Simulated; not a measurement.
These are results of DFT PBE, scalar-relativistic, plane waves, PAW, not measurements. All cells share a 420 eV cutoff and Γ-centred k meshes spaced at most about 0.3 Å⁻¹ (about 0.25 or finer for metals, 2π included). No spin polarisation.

Each guess is relaxed in cell and atoms at zero pressure, on a coarse mesh first where it starts far from rest and then on a converged one. The steps can't lower the symmetry of the start, but it can rise. Energies are static (0 K, no zero-point motion).

Two unrelaxed guesses for Be2CdO3:

A.

```xyz
6
Lattice="2.8258 0.0000 0.0000 0.0000 2.8258 0.0000 0.0000 0.0000 9.4460" Properties=species:S:1:pos:R:3 pbc="T T T"
Be    1.4129    1.4129    8.0042
Be    1.4129    1.4129    1.4418
Cd    1.4129    1.4129    4.7230
O     0.0000    0.0000    0.0000
O     0.0000    0.0000    6.7496
O     0.0000    0.0000    2.6964
```

B.

```xyz
6
Lattice="4.6028 0.0000 0.0000 -2.3014 3.9861 0.0000 0.0000 0.0000 3.7762" Properties=species:S:1:pos:R:3 pbc="T T T"
Be    2.3014    1.3287    1.1064
Be    0.0000    2.6574    2.6698
Cd    0.0000    0.0000    1.8881
O     2.3014    0.0000    0.0000
O    -1.1507    1.9931    0.0000
O     1.1507    1.9931    0.0000
```

Question: Which guess leads to the lower structure, and by how much?

Answer: B ends lower, by 0.97 eV/atom. A: P4/mmm at 12.6 Å³/atom → P4/mmm at 8.8 Å³/atom; B: P-3m1 at 11.5 Å³/atom → P6/mmm at 12.1 Å³/atom. Counting O atoms around Be and Cd (those within 1.25 times the shortest such distance or 1.15 times the sum of covalent radii, 1.27 where that leaves under three; the shortest distance is added where it exceeds 1.18 times the sum of covalent radii), the end of A has Be 8 from 2.1 Å, Cd 8 and the end of B has Be 3, Cd 12 from 3.0 Å. End of A. Conventional cell: a = 2.569 Å, c = 7.975 Å. Be has 8 O at 2.13–2.19 Å, 5 Be at 2.45–2.57 Å and 1 Cd at 2.76 Å; around Cd lie 8 O at 2.46 Å, 4 Cd at 2.57 Å and 2 Be at 2.76 Å; O on a site of symmetry 4/mmm has 8 Be at 2.19 Å, 2 O at 2.34 Å and 4 O at 2.57 Å; 1 more site not described. End of B. Conventional cell: a = 5.176 Å, c = 3.120 Å. Be is surrounded by 3 O at 1.49 Å, 5 Be at 2.99–3.12 Å and 6 Cd at 3.37 Å; Cd has 12 O at 3.02 Å, 2 Cd at 3.12 Å and 12 Be at 3.37 Å; O is surrounded by 2 Be at 1.49 Å, 4 O at 2.59 Å and 4 Cd at 3.02 Å.

Ends held by symmetry can be saddle points. Neither end is the lowest form computed: that has Be and Cd ordered on wurtzite sites, space group Cmc2_1 (No. 36) and lies 0.51 eV/atom below the better end. No dispersion correction is applied, so the spacing and binding between layers, chains or molecules are poorly described (P6/mmm), and this can change margins and order among such cells. Some structure types and database cells were kept out of the candidates from the start, so a known form may be missing.
